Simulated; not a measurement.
# Cd3Se2S: the cost of one run

Computed with an electronic-structure code (DFT PBE, scalar-relativistic, plane waves, PAW, unless a step's input says otherwise).

**1. Starting point**

It takes space group P6_3mc (No. 186, hexagonal). The conventional cell has a = 4.320 Å, b = 4.320 Å, c = 21.148 Å, α = 90.00°, β = 90.00°, γ = 120.00°. Cd (site symmetry 3m) has 4 Se at 2.66 to 2.68 Å in its first shell of neighbours. Around Cd (site symmetry 3m) lie 3 S at 2.61 Å and 1 Se at 2.69 Å. Cd (site symmetry 3m) is surrounded by 1 S at 2.57 Å and 3 Se at 2.66 Å. Se (site symmetry 3m) is surrounded by 4 Cd at 2.66 to 2.68 Å. Se (site symmetry 3m) has 4 Cd at 2.66 to 2.69 Å in its first shell of neighbours. S (site symmetry 3m) is surrounded by 4 Cd at 2.57 to 2.61 Å.

Structure file:

```xyz
12
Lattice="4.3197 0.0000 0.0000 -2.1599 3.7410 0.0000 0.0000 0.0000 21.1479" Properties=species:S:1:pos:R:3 pbc="T T T"
Cd    2.1599    1.2470    3.5301
Cd    2.1599    1.2470   10.4813
Cd    2.1599    1.2470   17.7250
Cd    0.0000    2.4940   21.0553
Cd    0.0000    2.4940    7.1510
Cd    0.0000    2.4940   14.1040
Se    2.1599    1.2470    6.2139
Se    2.1599    1.2470   13.1703
Se    0.0000    2.4940    2.5964
Se    0.0000    2.4940   16.7879
S     2.1599    1.2470   20.2960
S     0.0000    2.4940    9.7220
```

The start is the relaxed end of an invented cell (made as: elements ordered on the sites of the CdS type, S/Se on S (P6_3mc, No. 186)), taken up again for a closer look.

**2. The guess as it stands, on a coarse mesh**

File input.yaml:

```yaml
crystal:
  lattice:
    - [4.3197322, 0.0, 0.0]
    - [-2.1598661, 3.7409978, 0.0]
    - [0.0, 0.0, 21.1479431]
  atoms:
    - { symbol: Cd, position: [0.6666667, 0.3333333, 0.166922] }
    - { symbol: Cd, position: [0.6666667, 0.3333333, 0.495619] }
    - { symbol: Cd, position: [0.6666667, 0.3333333, 0.838143] }
    - { symbol: Cd, position: [0.3333333, 0.6666667, 0.995619] }
    - { symbol: Cd, position: [0.3333333, 0.6666667, 0.338143] }
    - { symbol: Cd, position: [0.3333333, 0.6666667, 0.666922] }
    - { symbol: Se, position: [0.6666667, 0.3333333, 0.293832] }
    - { symbol: Se, position: [0.6666667, 0.3333333, 0.622771] }
    - { symbol: Se, position: [0.3333333, 0.6666667, 0.122771] }
    - { symbol: Se, position: [0.3333333, 0.6666667, 0.793832] }
    - { symbol: S, position: [0.6666667, 0.3333333, 0.959713] }
    - { symbol: S, position: [0.3333333, 0.6666667, 0.459713] }
basis:
  ecutwfc: 420
kpoints:
  mp_grid: { grid: [6, 6, 1] }
hamiltonian:
  xc: pbe
scf:
  occupations: { method: gaussian, width: 0.1 }
  lower_state_search: "off"
output:
  forces: true
  stress: true
  eigenvalues: true
```

The run is started by

```
$ dft run input.yaml --threads 4 --pin off --max-ram 8192MiB --backend cpu --events-out ev --progress --plain --runs-dir out
```

Q: Estimate wall time and peak memory on 4 threads of AMD EPYC 9R45 (Zen 5), shared host.

About 2.5 s, with a peak of 1.1 GiB.
